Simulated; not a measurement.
Relaxed free-standing sheet of TiO$_{2}$ (a trial structure of the 1H type):

```xyz
3
Lattice="2.8701 0.0000 0.0000 -1.4351 2.4856 0.0000 0.0000 0.0000 32.0000" Properties=species:S:1:pos:R:3 pbc="T T F"
Ti    0.0000    0.0000   16.0000
O     0.0000    1.6571   17.1273
O     0.0000    1.6571   14.8727
```

Method: DFT PBE+D3(BJ), scalar-relativistic, plane waves, PAW. Settings: cutoff 420 eV, Γ-centred mesh 12×12×1 on the computed 3-atom cell, Gaussian smearing of 0.02 eV; no spin polarisation. No periodic images along c.

* Band gap on the sampled k points: 1.23 eV
* Least direct gap: 1.39 eV
* Ionisation potential from the Kohn-Sham band edge: 8.56 eV
* Electron affinity from the Kohn-Sham band edge: 7.33 eV
* Bader charges (e): Ti1 2.08, O2 -1.04, O3 -1.04

Cost: 1 run of about 0.75 core-minutes, on Arm Neoverse V2 (shared hosts).